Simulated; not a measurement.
`FC(F)(F)[SeH]` + `C=O` → `O=C[SeH]` + `FC(F)F` at 298.15 K and 1 bar (formal exchange of groups at the Se–C bond).

Isolated molecules relaxed with PBE0-D4/def2-TZVP; ΔE leaves out vibrations. CCSD(T)/CBS is the MP2 limit (def2-TZVPP, def2-QZVPP) plus CCSD(T) − MP2 in def2-TZVPP, frozen cores. This one scheme is used for every species. For Se outer-core shells are correlated without core-valence functions, which leaves a few kJ/mol of doubt a bond. Scalar relativity is left out up to krypton. One conformer a species, not always the lowest.

```
        species  CCSD(T)/CBS energy (Eh)  H − E (kJ/mol)  S (J/(mol·K))
`FC(F)(F)[SeH]`              -2738.71864            74.3          320.5
          `C=O`               -114.39408            80.1          218.6
     `O=C[SeH]`              -2515.10866            82.0          278.8
       `FC(F)F`               -338.02896            78.4          259.5
```

H − E and S are ideal-gas, rigid-rotor, harmonic terms from PBE0-D4/def2-TZVP, for one conformer and one mirror image of each species. 1 Eh = 2625.50 kJ/mol, R = 8.31446 J/(mol·K).

By hand: ΔE, ΔH, ΔS and ΔG.

ΔE = (-2515.10866) + (-338.02896) − (-2738.71864) − (-114.39408) = -0.02490 Eh = -65.4 kJ/mol. Δ(H − E) = 82.0 + 78.4 − 74.3 − 80.1 = 6.0, so ΔH = -59.4 kJ/mol. ΔS = 278.8 + 259.5 − 320.5 − 218.6 = -0.8 J/(mol·K). ΔG = -59.4 − 298.15 × (-0.8)/1000 = -59.2 kJ/mol.

By hand: the equilibrium constant, and the temperature at which ΔG would vanish if ΔH and ΔS stayed fixed.

log₁₀ K = −ΔG/(RT ln 10) = 10.4. ΔG = 0 at ΔH/ΔS = 74250 K, far beyond where these terms or the molecules hold.

The number of gas molecules stays the same, so ΔS is small and ΔH decides. A doubt of 5 kJ/mol in ΔE shifts log₁₀ K by 0.9 here. Other conformers and mirror images would add mixing entropy, several J/(mol·K) or more a flexible species. These are equilibria of isolated gas molecules and say nothing of rates. Largest T1 diagnostic: 0.015 (customary marks: 0.02 for closed shells, 0.045 for open ones).

Wall times of runs on species here (4 to 6 atoms): PBE0-D4/def2-TZVPP single point (4 runs), 0.35 to 6.5 s each; PBE0-D4/def2-TZVP relaxation (4 runs), 3.8 to 23 s each; MP2/def2-QZVPP single point (2 runs), 9.5 to 16 s each; CCSD(T)/def2-TZVPP single point (4 runs), 1 to 71 s each; CCSD(T)/def2-QZVPP single point (2 runs), 7 to 44 s each; PBE0-D4/def2-TZVP vibrational analysis (4 runs), 4 to 69 s each. They ran on 2 to 4 threads of Arm Neoverse N1 or Arm Neoverse V2 (where recorded). Some hosts were shared, so the times are rough. The program was a development build.
